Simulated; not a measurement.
The calculation used DFT PBE, scalar-relativistic, plane waves, PAW. Settings: cutoff 420 eV, Γ-centred meshes spaced at most about 0.3 Å⁻¹, and about 0.25 Å⁻¹ or finer for metals (2π included), Gaussian smearing. No spin polarisation.

Each guess is relaxed in cell and atoms at zero pressure, on a coarse mesh first where it starts far from rest and then on a converged one. The steps can't lower the symmetry of the start, but it can rise. Energies are static (0 K, no zero-point motion).

Two unrelaxed guesses for Si3Sn:

A.

```cif
data_structure
_symmetry_space_group_name_H-M 'Pm-3m'
_symmetry_Int_Tables_number 221
_cell_length_a 4.2267
_cell_length_b 4.2267
_cell_length_c 4.2267
_cell_angle_alpha 90.000
_cell_angle_beta 90.000
_cell_angle_gamma 90.000
_cell_volume 75.51
loop_
_atom_site_label
_atom_site_type_symbol
_atom_site_symmetry_multiplicity
_atom_site_Wyckoff_symbol
_atom_site_fract_x
_atom_site_fract_y
_atom_site_fract_z
_atom_site_occupancy
Si1 Si 3 d 0.50000 0.00000 0.00000 1
Sn1 Sn 1 b 0.50000 0.50000 0.50000 1
```

B.

```cif
data_structure
_symmetry_space_group_name_H-M 'P4/mmm'
_symmetry_Int_Tables_number 123
_cell_length_a 3.9836
_cell_length_b 3.9836
_cell_length_c 4.6417
_cell_angle_alpha 90.000
_cell_angle_beta 90.000
_cell_angle_gamma 90.000
_cell_volume 73.66
loop_
_atom_site_label
_atom_site_type_symbol
_atom_site_symmetry_multiplicity
_atom_site_Wyckoff_symbol
_atom_site_fract_x
_atom_site_fract_y
_atom_site_fract_z
_atom_site_occupancy
Si1 Si 2 f 0.00000 0.50000 0.00000 1
Si2 Si 1 d 0.50000 0.50000 0.50000 1
Sn1 Sn 1 b 0.00000 0.00000 0.50000 1
```

**Question.** Do they relax into the same structure? If not, which is lower?

**Answer.** No. B ends lower, by 11 meV/atom. A: Pm-3m at 18.9 Å³/atom → Pm-3m (Cu3Au (L1_2) type) at 18.6 Å³/atom; B: P4/mmm at 18.4 Å³/atom → P4/mmm at 18.7 Å³/atom. Counting Si atoms around Sn (those within 1.25 times the shortest such distance or 1.15 times the sum of covalent radii, 1.27 where that leaves under three; a plus sign parts nearer from farther groups; the shortest distance is added where it exceeds 1.18 times the sum of covalent radii), the end of A has Sn 12 from 3.0 Å and the end of B has Sn 4+8. End of A. Conventional cell: a = 4.204 Å. Around Si lie 4 Sn at 2.97 Å and 8 Si at 2.97 Å; Sn has 12 Si at 2.97 Å. End of B. Conventional cell: a = 3.905 Å, c = 4.893 Å. Around Si on a site of symmetry mmm lie 4 Si at 2.76 Å, 4 Si at 3.13 Å and 4 Sn at 3.13 Å; around Si on a site of symmetry 4/mmm lie 4 Sn at 2.76 Å and 8 Si at 3.13 Å; Sn is surrounded by 4 Si at 2.76 Å and 8 Si at 3.13 Å.

Ends held by symmetry can be saddle points. Neither end is the lowest form computed: that has Si and Sn ordered on diamond sites, space group P-4m2 (No. 115) and lies 0.49 eV/atom below the better end. Even the lowest of the cells shown lies +0.62 eV/atom against the elements. For metals, differences of a few meV/atom aren't resolved. Some types were kept out of the candidates beforehand, so the set may lack a known form.
